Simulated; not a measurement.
**Relaxing LuSb in the rocksalt type**

First guess:

```xyz
2
Lattice="0.0000 3.0377 3.0377 3.0377 0.0000 3.0377 3.0377 3.0377 0.0000" Properties=species:S:1:pos:R:3 pbc="T T T"
Lu    0.0000    0.0000    0.0000
Sb    3.0377    3.0377    3.0377
```

All numbers below come from DFT, PBE, PAW with the program's default frozen-core files, scalar-relativistic.

Cell and atoms relax within the symmetry of the start on a 9×9×9 k mesh with 0.05 eV Fermi–Dirac smearing.

The start is built from a prototype, known or not as a phase of this compound; the cutoff is 420 eV.

No spin–orbit coupling, which matters for the heavy atoms here.

Q: What is the pressure of the first guess?

A: 0.53 GPa.

Q: What does it relax to?

A: a = 6.093 Å, b = 6.093 Å, c = 6.093 Å, α = 90.00°, β = 90.00°, γ = 90.00° (conventional cell), 28.27 Å³ per atom:
```cif
data_structure
_symmetry_space_group_name_H-M 'Fm-3m'
_symmetry_Int_Tables_number 225
_cell_length_a 6.0928
_cell_length_b 6.0928
_cell_length_c 6.0928
_cell_angle_alpha 90.000
_cell_angle_beta 90.000
_cell_angle_gamma 90.000
_cell_volume 226.18
loop_
_atom_site_label
_atom_site_type_symbol
_atom_site_symmetry_multiplicity
_atom_site_Wyckoff_symbol
_atom_site_fract_x
_atom_site_fract_y
_atom_site_fract_z
_atom_site_occupancy
Lu1 Lu 4 a 0.00000 0.00000 0.00000 1
Sb1 Sb 4 b 0.50000 0.00000 0.00000 1
```

Q: How much energy does the relaxation release?

A: 0 meV/atom.

Cost: the run behind this (2 atoms in its input) took 19 s of wall time on one thread (processor not recorded). The program was a development build.
